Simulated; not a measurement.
**YbAg (Pm-3m): the equilibrium volume**

Aim: the volume at which the pressure of YbAg (Pm-3m) vanishes. The cell was built by placing the elements on the sites of a structure type; the runs don't test whether it is the stable form.

Program: an electronic-structure code. Level of theory: DFT PBEsol, scalar-relativistic, plane waves, PAW. These are calculated values, not measurements.

17 further runs of the same task are left out: 9 that didn't finish, 8 set aside as unsound or not needed.

## (1) Starting point

It takes space group Pm-3m (No. 221, cubic). Conventional cell: a = 3.691 Å, b = 3.691 Å, c = 3.691 Å, α = 90.00°, β = 90.00°, γ = 90.00°. Yb (site symmetry m-3m) is surrounded by 8 Ag at 3.20 Å. Around Ag (site symmetry m-3m) lie 8 Yb at 3.20 Å.

Coordinates:

```cif
data_structure
_symmetry_space_group_name_H-M 'Pm-3m'
_symmetry_Int_Tables_number 221
_cell_length_a 3.6909
_cell_length_b 3.6909
_cell_length_c 3.6909
_cell_angle_alpha 90.000
_cell_angle_beta 90.000
_cell_angle_gamma 90.000
_cell_volume 50.28
loop_
_atom_site_label
_atom_site_type_symbol
_atom_site_symmetry_multiplicity
_atom_site_Wyckoff_symbol
_atom_site_fract_x
_atom_site_fract_y
_atom_site_fract_z
_atom_site_occupancy
Yb1 Yb 1 a 0.00000 0.00000 0.00000 1
Ag1 Ag 1 b 0.50000 0.50000 0.50000 1
```

## (2) The first run (PBEsol, 6×6×6 mesh)

input.yaml reads:

```yaml
crystal:
  lattice:
    - [3.69092081, 0.0, 0.0]
    - [0.0, 3.69092081, 0.0]
    - [0.0, 0.0, 3.69092081]
  atoms:
    - { symbol: Yb, position: [0.0, 0.0, 0.0] }
    - { symbol: Ag, position: [0.5, 0.5, 0.5] }
basis:
  ecutwfc: 420
kpoints:
  mp_grid: { grid: [6, 6, 6] }
hamiltonian:
  xc: pbesol
scf:
  occupations: { method: gaussian, width: 0.1 }
output:
  forces: true
  stress: true
  eigenvalues: true
```

Launch:

```sh
> dft run input.yaml --threads 8 --pin off --max-ram 14336MiB --backend cpu --events-out ev --progress --plain --runs-dir out
```

The log of the run:

```text
Warning: RAYON_NUM_THREADS=8 ignored (pool sized by the plan → 8); use --threads N
Engine: dft, aarch64-unknown-linux-gnu
Pseudopotentials: kind: paw
Pseudopotential: Yb, paw, valence charge 24, recommended cutoff 420 eV (normal), Yb.paw
Pseudopotential: Ag, paw, valence charge 19, recommended cutoff 420 eV (normal), Ag.paw
Functional definition: PBEsol
  exchange = pbesol_x
  correlation = pbesol_c
Crystal: 2 atoms, lattice volume = 50.281 Å³
Basis set: ecut = 420 eV, 1021 PW (Γ), exchange–correlation on 50×50×50 points (8 copies of the dense FFT grid, shifted against one another)
Bands: 26, of which v1, the nominal top of the filled ones, is band 22 counted from 1 (21 counted from 0)
Symmetry: 48 space group operations
Space group: Pm-3m (ITA 221), of the structure as read, at distance tolerance 3.7e-5 Å
k-points: 20 of 216
Non-local potential: Yb, projectors of the file, l = 0: 3, l = 1: 2, l = 2: 2, l = 3: 3
Non-local potential: Ag, projectors of the file, l = 0: 3, l = 1: 2, l = 2: 2, l = 3: 1
PAW form: soft (Blöchl's): semilocal exchange-correlation on the pseudo side does not see the compensation charge
PAW frozen core: Yb, regenerated for the run's functional, and the local potential with it (the file was generated under x = pbe(κ = 0.804, μ = 0.2195149727645171), c = pbe(β = 0.06672455060314922))
PAW frozen core: Ag, regenerated for the run's functional, and the local potential with it (the file was generated under x = pbe(κ = 0.804, μ = 0.2195149727645171), c = pbe(β = 0.06672455060314922))
PAW one-centre angular grid: Yb, 590 points (default); XC on 64 Gauss nodes
PAW one-centre angular grid: Ag, 590 points (default); XC on 64 Gauss nodes
Initial density: superposition of atomic densities (neutral atoms: chi_scale 0, normalization atom), corrected by the library's trained network
Initial wavefunctions: pseudopotential atomic-orbital guess
Functional: x = pbesol(κ = 0.804, μ = 0.12345679012345678), c = pbesol(β = 0.046)
SCF iter   1: F=—  HF=-21199.336651 eV  |F-HF|=—  |Δ(HF+E_count)|=         —  Δρ=1.20e-2  dr2=7.87e-2  ethr=1.77e-3  ⟨swp⟩=5.1  Hψ=2356  notcnv=0
preconditioner: auto → Resta (q_TF=auto, 2.658 Å⁻¹)  ε∞=12.2  [insulator: Δε(μ)=0.194 eV  Ē_g=8.992 eV  σ=0.100 eV  W_gap=0.61  n_scr=18 (ndim 8)  ℏωp=30.1 eV  f_vac=0.000  D(μ)=1.80/eV (n_scr^D=18)  ε∞_Penn≈12.2]
SCF iter   2: F=—  HF=-21199.326707 eV  |F-HF|=—  |Δ(HF+E_count)|=   9.94e-3  Δρ=4.20e-3  dr2=1.09e-2  ethr=1.83e-4  ⟨swp⟩=1.8  Hψ=764  notcnv=0
SCF iter   3: F=—  HF=-21199.324921 eV  |F-HF|=—  |Δ(HF+E_count)|=   1.79e-3  Δρ=8.13e-4  dr2=5.41e-4  ethr=2.54e-5  ⟨swp⟩=1.9  Hψ=677  notcnv=0  defer=3
SCF iter   4: F=—  HF=-21199.324821 eV  |F-HF|=—  |Δ(HF+E_count)|=   9.95e-5  Δρ=2.97e-4  dr2=3.47e-5  ethr=1.26e-6  ⟨swp⟩=2.0  Hψ=787  notcnv=0  defer=3
SCF iter   5: F=—  HF=-21199.324821 eV  |F-HF|=—  |Δ(HF+E_count)|=   6.99e-7  Δρ=1.13e-4  dr2=6.53e-6  ethr=8.07e-8  ⟨swp⟩=2.0  Hψ=798  notcnv=0  defer=3
SCF iter   6: F=—  HF=-21199.324820 eV  |F-HF|=—  |Δ(HF+E_count)|=   3.13e-7  Δρ=3.08e-5  dr2=5.31e-7  ethr=1.52e-8  ⟨swp⟩=2.0  Hψ=758  notcnv=0  defer=3
SCF iter   7: F=-21199.324821 eV  HF=-21199.324821 eV  |F-HF|=9.00e-9  |Δ(HF+E_count)|=   2.41e-7  Δρ=8.36e-6  dr2=3.64e-8  ethr=2.33e-10  ⟨swp⟩=8.2  Hψ=2789  notcnv=0
SCF 1 converged in 7 iterations: F = -21199.324821 eV  dr2 = 3.64e-8
SCF converged after 7 iterations
Free energy (F): -21199.324821 eV
Harris-Foulkes:  -21199.324821 eV  (|F-HF|=9.00e-9)
Internal energy: -21199.313565 eV  (E = F + TS)
E sigma→0 (E₀):  -21199.319193 eV
Entropy (-TS):   -0.011256 eV (-5.628 meV/atom)
Fermi energy:    13.328016 eV
--- Per-component energies (eV) ---
  E_band       = -248.355206
  E_kinetic    = 882.030298
  E_local      = -8344.830754  (includes V_loc(G=0)·N_el)
  E_nonlocal   = 634.279981
  E_hartree    = 3655.869842
  E_xc         = -345.768198
  E_vxc        = -437.119397  (∫ρ·V_xc dr)
  E_paw        = -11069.694876  (= ΣΔE_a)
  E_vpaw       = -294.448985  (= ΣTr[D̂ρ^β])
  E_aug_tail   = 0.000288  (compensation charges beyond the density's cutoff)
  E_ewald      = -6612.652080
  E_core_change = 1.451933  (= ΣΔE_core)
  E_smearing   = -0.011256  (= −TS)
  E_closure    = 0.000000  (closes the sum)
  Σ components = -21199.324821   (vs F -21199.324821, Δ=0.00e0)
--- Forces (eV/Å), atoms counted from 1 ---
  atom   1  Yb    -0.00000000     0.00000000     0.00000000
  atom   2  Ag     0.00000000    -0.00000000    -0.00000000
  max |Σ_I F_I| component: 8.82e-29 eV/Å
--- Stress (GPa, compression-positive) ---
       -4.180439      -0.000000       0.000000
       -0.000000      -4.180439       0.000000
        0.000000       0.000000      -4.180439
  P = ⅓ Tr σ = -4.1804 GPa (-41.804 kbar)
--- Band table (eV; the first three rows and the last of 20) ---
  k-point 0: bands = ["-78.8480", "-42.3294", "-42.3294", "-42.3294", "-38.1087", "-10.3794", "-10.3794", "-10.3794", "7.1087", "8.2367", "8.2367", "8.8925", "8.8925", "8.8925", "13.0425", "13.0425", "13.0425", "13.0445", "13.0445", "13.0445", "13.0890", "15.1467", "15.1467", "19.2092", "19.2092", "19.2092"]
  k-point 1: bands = ["-78.8480", "-42.3303", "-42.3293", "-42.3293", "-38.1071", "-10.4313", "-10.3757", "-10.3757", "7.5122", "8.2825", "8.3679", "8.8578", "8.8578", "8.9053", "13.0200", "13.0444", "13.0512", "13.0512", "13.0592", "13.0592", "13.0944", "14.7589", "15.1016", "17.6672", "17.6672", "18.4136"]
  k-point 2: bands = ["-78.8480", "-42.3321", "-42.3292", "-42.3292", "-38.1039", "-10.5330", "-10.3681", "-10.3681", "8.3742", "8.3773", "8.7907", "8.7907", "8.9257", "8.9310", "12.7528", "13.0488", "13.0673", "13.0673", "13.0942", "13.0942", "13.1054", "13.1963", "15.0041", "16.5707", "16.5707", "19.0122"]
  k-point 19: bands = ["-78.8478", "-42.3323", "-42.3323", "-42.3323", "-38.0910", "-10.5337", "-10.5337", "-10.5337", "8.5093", "8.5093", "8.5093", "9.2622", "9.2622", "12.8441", "12.8441", "12.8441", "12.8690", "13.0418", "13.0418", "13.0418", "13.0952", "13.0952", "13.0952", "15.7141", "19.3264", "19.3264"]
```

Run time: 0.58 s. Hardware: 8 threads of Arm Neoverse V1, shared host; peak memory 0.38 GiB.

In short: volume 25.141 Å³/atom, pressure -4.18 GPa, no gap.

## (3) Full relaxation

input.yaml: that of step 2 with these lines changed.

```diff
@@ -11,3 +11,3 @@
 kpoints:
-  mp_grid: { grid: [6, 6, 6] }
+  mp_grid: { grid: [8, 8, 8] }
 hamiltonian:
@@ -15,3 +15,3 @@
 scf:
-  occupations: { method: gaussian, width: 0.1 }
+  occupations: { method: gaussian, width: 0.05 }
 output:
@@ -20 +20,6 @@
   eigenvalues: true
+relax:
+  adjacent_minimum: "off"
+  f_tol: 0.005
+  max_steps: 80
+  cell: { stress_tol: 0.05 }
```

Launch:

```sh
> dft run input.yaml --threads 8 --pin off --max-ram 14336MiB --backend cpu --events-out ev --progress --plain --runs-dir out
```

The log of the run:

```text
Warning: RAYON_NUM_THREADS=8 ignored (pool sized by the plan → 8); use --threads N
[... 7 set-up lines as earlier in the session ...]
Crystal: 2 atoms, lattice volume = 50.281 Å³
Basis set: ecut = 420 eV, 1021 PW (Γ), exchange–correlation on 50×50×50 points (8 copies of the dense FFT grid, shifted against one another)
Bands: 26, of which v1, the nominal top of the filled ones, is band 22 counted from 1 (21 counted from 0)
[... 2 set-up lines as earlier in the session ...]
k-points: 35 of 512
[... 10 set-up lines as earlier in the session ...]
SCF iter   1: F=—  HF=-21199.343400 eV  |F-HF|=—  |Δ(HF+E_count)|=         —  Δρ=9.77e-3  dr2=5.09e-2  ethr=1.77e-3  ⟨swp⟩=5.3  Hψ=4194  notcnv=0
preconditioner: auto → Resta (q_TF=auto, 2.658 Å⁻¹)  ε∞=12.2  [insulator: Δε(μ)=0.164 eV  Ē_g=8.997 eV  σ=0.050 eV  W_gap=0.68  n_scr=18 (ndim 8)  ℏωp=30.1 eV  f_vac=0.000  D(μ)=4.02/eV (n_scr^D=32)  ε∞_Penn≈12.2]
SCF iter   2: F=—  HF=-21199.335246 eV  |F-HF|=—  |Δ(HF+E_count)|=   8.15e-3  Δρ=3.52e-3  dr2=7.21e-3  ethr=1.18e-4  ⟨swp⟩=2.2  Hψ=1520  notcnv=0  defer=7
SCF iter   3: F=—  HF=-21199.333895 eV  |F-HF|=—  |Δ(HF+E_count)|=   1.35e-3  Δρ=8.60e-4  dr2=5.33e-4  ethr=1.68e-5  ⟨swp⟩=2.0  Hψ=1218  notcnv=0  defer=9
SCF iter   4: F=—  HF=-21199.333816 eV  |F-HF|=—  |Δ(HF+E_count)|=   7.90e-5  Δρ=2.68e-4  dr2=2.33e-5  ethr=1.24e-6  ⟨swp⟩=2.0  Hψ=1369  notcnv=0  defer=9
SCF iter   5: F=—  HF=-21199.333805 eV  |F-HF|=—  |Δ(HF+E_count)|=   1.06e-5  Δρ=1.30e-4  dr2=9.60e-6  ethr=5.42e-8  ⟨swp⟩=2.1  Hψ=1408  notcnv=0  defer=9
SCF iter   6: F=—  HF=-21199.333804 eV  |F-HF|=—  |Δ(HF+E_count)|=   1.08e-6  Δρ=3.37e-5  dr2=8.17e-7  ethr=2.23e-8  ⟨swp⟩=2.0  Hψ=1310  notcnv=0  defer=9
SCF iter   7: F=—  HF=-21199.333804 eV  |F-HF|=—  |Δ(HF+E_count)|=   3.74e-8  Δρ=1.35e-5  dr2=1.02e-7  ethr=2.33e-10  ⟨swp⟩=8.6  Hψ=4917  notcnv=0
SCF iter   8: F=-21199.333804 eV  HF=-21199.333804 eV  |F-HF|=5.07e-9  |Δ(HF+E_count)|=   1.83e-8  Δρ=2.50e-6  dr2=3.50e-9  ethr=2.33e-10  ⟨swp⟩=5.1  Hψ=3650  notcnv=0
SCF 1 converged in 8 iterations: F = -21199.333804 eV  dr2 = 3.50e-9
relax step   1: F+E_penalty+E_count = -21199.33380390 eV  Δ(F+E_penalty+E_count) = +0.000e0 eV  max|allowed force component| = 1.312e-28 eV/Å  Δτ_max = 0.0000 Å  P = -3.961 GPa  Ω = 50.281 Å³  (8 SCF iters, dr2 threshold 1.00e-7 eV, accepted)
Crystal: 2 atoms, lattice volume = 45.844 Å³
Basis set: ecut = 420 eV, 895 PW (Γ), exchange–correlation on 50×50×50 points (8 copies of the dense FFT grid, shifted against one another)
Initial density: handed on by an earlier stage of this run
Initial wavefunctions: those handed on with the density
iter 1 solved again at ethr=3.41e-4 eV; its pass at ethr=3.10e-3 eV (dr2=1.47e-1 eV) is discarded
SCF iter   1: F=—  HF=-21199.422676 eV  |F-HF|=—  |Δ(HF+E_count)|=         —  Δρ=1.92e-2  dr2=1.48e-1  ethr=3.41e-4  ⟨swp⟩=1.8  Hψ=5777  notcnv=0
preconditioner: auto → Kerker (q_TF=auto, 2.699 Å⁻¹)  [metal: Δε(μ)=0.010 eV  Ē_g=9.104 eV  σ=0.050 eV  W_gap=0.11  n_scr=18 (ndim 8)  ℏωp=31.5 eV  f_vac=0.000  D(μ)=4.75/eV (n_scr^D=80)]
SCF iter   2: F=—  HF=-21199.397614 eV  |F-HF|=—  |Δ(HF+E_count)|=   2.51e-2  Δρ=9.17e-3  dr2=3.51e-2  ethr=3.41e-4  ⟨swp⟩=2.4  Hψ=1266  notcnv=0
SCF iter   3: F=—  HF=-21199.392935 eV  |F-HF|=—  |Δ(HF+E_count)|=   4.68e-3  Δρ=2.14e-3  dr2=1.13e-3  ethr=8.17e-5  ⟨swp⟩=2.2  Hψ=1555  notcnv=0
SCF iter   4: F=—  HF=-21199.392864 eV  |F-HF|=—  |Δ(HF+E_count)|=   7.07e-5  Δρ=1.80e-3  dr2=1.29e-3  ethr=2.62e-6  ⟨swp⟩=2.5  Hψ=1848  notcnv=0  defer=1
SCF iter   5: F=—  HF=-21199.392548 eV  |F-HF|=—  |Δ(HF+E_count)|=   3.16e-4  Δρ=2.03e-4  dr2=2.83e-5  ethr=2.62e-6  ⟨swp⟩=2.1  Hψ=1395  notcnv=0  defer=2
SCF iter   6: F=—  HF=-21199.392506 eV  |F-HF|=—  |Δ(HF+E_count)|=   4.14e-5  Δρ=1.66e-4  dr2=1.68e-5  ethr=6.58e-8  ⟨swp⟩=2.6  Hψ=1720  notcnv=0  defer=4
SCF iter   7: F=—  HF=-21199.392504 eV  |F-HF|=—  |Δ(HF+E_count)|=   2.21e-6  Δρ=7.71e-5  dr2=3.18e-6  ethr=3.90e-8  ⟨swp⟩=2.0  Hψ=1221  notcnv=0  defer=4
SCF iter   8: F=-21199.392504 eV  HF=-21199.392504 eV  |F-HF|=9.70e-8  |Δ(HF+E_count)|=   4.76e-7  Δρ=1.39e-5  dr2=8.53e-8  ethr=4.65e-10  ⟨swp⟩=6.6  Hψ=5569  notcnv=0
SCF 2 converged in 8 iterations: F = -21199.392504 eV  dr2 = 8.53e-8
relax step   2: F+E_penalty+E_count = -21199.39250353 eV  Δ(F+E_penalty+E_count) = -5.870e-2 eV  max|allowed force component| = 4.339e-30 eV/Å  Δτ_max = 0.0000 Å  P = +0.142 GPa  Ω = 45.844 Å³  energy of the carried Pulay correction = +1.293e-3 eV  (8 SCF iters, dr2 threshold 2.00e-7 eV, accepted)
Crystal: 2 atoms, lattice volume = 45.985 Å³
iter 1 solved again at ethr=3.91e-7 eV; its pass at ethr=3.10e-3 eV (dr2=1.68e-4 eV) is discarded
SCF iter   1: F=—  HF=-21199.392582 eV  |F-HF|=—  |Δ(HF+E_count)|=         —  Δρ=6.85e-4  dr2=1.90e-4  ethr=3.91e-7  ⟨swp⟩=2.4  Hψ=4524  notcnv=0
preconditioner: auto → Kerker (q_TF=auto, 2.698 Å⁻¹)  [metal: Δε(μ)=0.004 eV  Ē_g=9.244 eV  σ=0.050 eV  W_gap=0.04  n_scr=18 (ndim 8)  ℏωp=31.5 eV  f_vac=0.000  D(μ)=4.62/eV (n_scr^D=56)]
SCF iter   2: F=—  HF=-21199.392551 eV  |F-HF|=—  |Δ(HF+E_count)|=   3.08e-5  Δρ=3.22e-4  dr2=4.35e-5  ethr=3.91e-7  ⟨swp⟩=1.7  Hψ=996  notcnv=0
SCF iter   3: F=—  HF=-21199.392515 eV  |F-HF|=—  |Δ(HF+E_count)|=   3.61e-5  Δρ=7.35e-5  dr2=1.33e-6  ethr=1.01e-7  ⟨swp⟩=2.7  Hψ=1565  notcnv=0
SCF iter   4: F=—  HF=-21199.392515 eV  |F-HF|=—  |Δ(HF+E_count)|=   2.20e-7  Δρ=4.16e-5  dr2=8.29e-7  ethr=3.09e-9  ⟨swp⟩=2.4  Hψ=1689  notcnv=0
iter 5 did not close the SCF: its close was put off for the readings that it lacked (scf_convergence_deferred on its scf_iter line)
SCF iter   5: F=-21199.392514 eV  HF=-21199.392514 eV  |F-HF|=2.15e-8  |Δ(HF+E_count)|=   2.29e-7  Δρ=7.67e-6  dr2=2.57e-8  ethr=1.93e-9  ⟨swp⟩=2.0  Hψ=1371  notcnv=0
SCF iter   6: F=-21199.392514 eV  HF=-21199.392514 eV  |F-HF|=1.59e-8  |Δ(HF+E_count)|=   1.09e-8  Δρ=5.02e-6  dr2=1.15e-8  ethr=5.98e-11  ⟨swp⟩=4.5  Hψ=4616  notcnv=0
SCF 3 converged in 6 iterations: F = -21199.392514 eV  dr2 = 1.15e-8
relax step   3: F+E_penalty+E_count = -21199.39251430 eV  Δ(F+E_penalty+E_count) = -1.077e-5 eV  max|allowed force component| = 1.167e-29 eV/Å  Δτ_max = 0.0000 Å  P = -0.021 GPa  Ω = 45.985 Å³  energy of the carried Pulay correction = +1.250e-3 eV  (6 SCF iters, dr2 threshold 5.07e-8 eV, accepted)
Basis set: ecut = 420 eV, 895 PW (Γ), exchange–correlation on 48×48×48 points (8 copies of the dense FFT grid, shifted against one another)
Initial wavefunctions: pseudopotential atomic-orbital guess (no wavefunctions were taken with the density)
iter 1 solved again at ethr=4.51e-9 eV; its pass at ethr=3.10e-3 eV (dr2=1.94e-6 eV) is discarded
SCF iter   1: F=—  HF=-21199.391419 eV  |F-HF|=—  |Δ(HF+E_count)|=         —  Δρ=1.44e-4  dr2=1.85e-6  ethr=4.51e-9  ⟨swp⟩=5.0  Hψ=7996  notcnv=0
preconditioner: auto → Kerker (q_TF=auto, 2.698 Å⁻¹)  [metal: Δε(μ)=0.002 eV  Ē_g=9.239 eV  σ=0.050 eV  W_gap=0.03  n_scr=18 (ndim 8)  ℏωp=31.5 eV  f_vac=0.000  D(μ)=4.63/eV (n_scr^D=56)]
SCF iter   2: F=—  HF=-21199.391362 eV  |F-HF|=—  |Δ(HF+E_count)|=   5.62e-5  Δρ=8.38e-5  dr2=1.19e-6  ethr=4.30e-9  ⟨swp⟩=2.0  Hψ=1363  notcnv=0
SCF iter   3: F=—  HF=-21199.391362 eV  |F-HF|=—  |Δ(HF+E_count)|=   4.76e-7  Δρ=1.86e-5  dr2=1.87e-7  ethr=2.76e-9  ⟨swp⟩=2.0  Hψ=1470  notcnv=0
SCF iter   4: F=—  HF=-21199.391362 eV  |F-HF|=—  |Δ(HF+E_count)|=   8.97e-8  Δρ=5.98e-6  dr2=9.96e-9  ethr=4.35e-10  ⟨swp⟩=2.0  Hψ=1610  notcnv=0
SCF iter   5: F=—  HF=-21199.391362 eV  |F-HF|=—  |Δ(HF+E_count)|=   6.49e-9  Δρ=2.10e-6  dr2=7.19e-10  ethr=2.32e-11  ⟨swp⟩=2.2  Hψ=1622  notcnv=0
SCF iter   6: F=-21199.391362 eV  HF=-21199.391362 eV  |F-HF|=0.00e0  |Δ(HF+E_count)|=  2.18e-10  Δρ=2.42e-7  dr2=9.15e-12  ethr=1.00e-12  ⟨swp⟩=7.0  Hψ=6230  notcnv=0
SCF 4 converged in 6 iterations: F = -21199.391362 eV  dr2 = 9.15e-12
relax step   4: F+E_penalty+E_count = -21199.39136199 eV  Δ(F+E_penalty+E_count) = +1.152e-3 eV  max|allowed force component| = 2.334e-30 eV/Å  Δτ_max = 0.0000 Å  P = -0.032 GPa  Ω = 45.985 Å³  stress off target by 3.18e-2 GPa  SCF on the basis re-selected at this cell (its energy is not comparable with the rows above)  (6 SCF iters)
basis re-selected at this cell: Δ(F+E_penalty+E_count) = +1.152e-3 eV, ΔP = -0.011 GPa vs the last step (what re-selecting the basis moved, of the pressure what is left beyond the Pulay correction that the steps carried, after the strain that the cell walked since its last selection, with what the two solves' SCF thresholds leave and, on support functions, any second-order correction that the steps lacked; it is no measure of the basis error at this ecutwfc). The dense FFT grid was sized anew with the basis: this SCF ran on 24×24×24 points, the steps before it on 25×25×25, so part of this shift can come from that change (see relax.cell in the input reference). This SCF's stress stands 3.18e-2 GPa from its target on what of the cell is left free (relax.cell.stress_tol is 5.00e-2 GPa) and its largest allowed force component is 2.33e-30 eV/Å (relax.f_tol is 5.00e-3 eV/Å): within both
SCF converged after 6 iterations
Free energy (F): -21199.391362 eV
Harris-Foulkes:  -21199.391362 eV  (|F-HF|=0.00e0)
Internal energy: -21199.385570 eV  (E = F + TS)
E sigma→0 (E₀):  -21199.388466 eV
Entropy (-TS):   -0.005792 eV (-2.896 meV/atom)
Fermi energy:    14.816573 eV
--- Per-component energies (eV) ---
  E_band       = -187.362599
  E_kinetic    = 885.772595
  E_local      = -8006.242682  (includes V_loc(G=0)·N_el)
  E_nonlocal   = 630.832375
  E_hartree    = 3516.852301
  E_xc         = -347.657447
  E_vxc        = -439.639467  (∫ρ·V_xc dr)
  E_paw        = -11067.908974  (= ΣΔE_a)
  E_vpaw       = -291.790143  (= ΣTr[D̂ρ^β])
  E_aug_tail   = 0.000293  (compensation charges beyond the density's cutoff)
  E_ewald      = -6812.485964
  E_core_change = 1.451933  (= ΣΔE_core)
  E_smearing   = -0.005792  (= −TS)
  E_closure    = -0.000000  (closes the sum)
  Σ components = -21199.391362   (vs F -21199.391362, Δ=0.00e0)
--- Forces (eV/Å), atoms counted from 1 ---
  atom   1  Yb    -0.00000000    -0.00000000    -0.00000000
  atom   2  Ag    -0.00000000    -0.00000000     0.00000000
  max |Σ_I F_I| component: 9.07e-30 eV/Å
--- Stress (GPa, compression-positive) ---
       -0.031849      -0.000000      -0.000000
       -0.000000      -0.031849       0.000000
       -0.000000       0.000000      -0.031849
  P = ⅓ Tr σ = -0.0318 GPa (-0.318 kbar)
--- Band table (eV; the first three rows and the last of 35) ---
  k-point 0: bands = ["-77.5118", "-40.9908", "-40.9908", "-40.9908", "-36.5522", "-8.7946", "-8.7946", "-8.7946", "8.2611", "9.4363", "9.4363", "10.2349", "10.2349", "10.2349", "14.5065", "14.5065", "14.5065", "14.5205", "14.5205", "14.5205", "14.5560", "16.6670", "16.6670", "21.1747", "21.1747", "21.1747"]
  k-point 1: bands = ["-77.5118", "-40.9917", "-40.9907", "-40.9907", "-36.5508", "-8.8366", "-8.7917", "-8.7917", "8.5135", "9.4691", "9.5267", "10.2124", "10.2124", "10.2439", "14.5039", "14.5084", "14.5132", "14.5132", "14.5303", "14.5303", "14.5603", "16.5207", "16.6233", "19.8021", "19.8021", "20.5436"]
  k-point 2: bands = ["-77.5117", "-40.9937", "-40.9906", "-40.9906", "-36.5473", "-8.9364", "-8.7846", "-8.7846", "9.1998", "9.5504", "9.7905", "10.1595", "10.1595", "10.2655", "14.4536", "14.5137", "14.5287", "14.5287", "14.5567", "14.5567", "14.5710", "15.6272", "16.5124", "18.6930", "18.6930", "20.3411"]
  k-point 34: bands = ["-77.5113", "-40.9953", "-40.9953", "-40.9953", "-36.5252", "-9.0039", "-9.0039", "-9.0039", "9.8174", "9.8174", "9.8174", "10.6721", "10.6721", "14.1412", "14.1412", "14.1412", "14.3129", "14.5174", "14.5174", "14.5174", "14.5704", "14.5704", "14.5704", "17.6078", "21.4620", "21.4620"]
--- Relaxed structure (3 steps of the walk, 3 accepted, 1 SCFs on fresh bases) ---
  F+E_penalty+E_count = -21199.39136199 eV   max|allowed force component| = 2.334e-30 eV/Å   (the final SCF, on the basis selected at the relaxed cell)
  cell:  # Å, volume = 45.9848 Å³
    - [3.582653278060044, 1.925929944387236e-33, -7.7037197775489426e-34]
    - [-1.2839532962581572e-34, 3.582653278060044, 0.0]
    - [-7.7037197775489426e-34, 0.0, 3.582653278060044]
  atoms:
    - { symbol: Yb, position: [-1.1305710492443538e-34, 1.3841805105496772e-47, 3.478680151521059e-35] }
    - { symbol: Ag, position: [0.5, 0.5, 0.5] }
```

It took 2.5 s on 8 threads of Arm Neoverse V1, shared host; peak memory 0.43 GiB.

Relaxation path:

```
step  energy from step 1 (meV/atom)  largest force component (eV/Å)  pressure (GPa)  volume (Å³/atom)
   1                            0.0                           0.000           -3.96            25.141
   2                          -29.3                           0.000            0.14            22.922
   3                          -29.4                           0.000           -0.02            22.992
   4                          -28.8                           0.000           -0.03            22.992
```

Step 1 is the start. Step 4 repeats the geometry before it on a plane-wave basis chosen anew for the final cell, which shifts the energy by +0.6 meV/atom. The run keeps the 48 symmetry operations that it found, so it can't reach a distortion that breaks them.

In short: volume 22.992 Å³/atom, pressure -0.03 GPa, metallic.

(Part 1 of 2 ends here.)
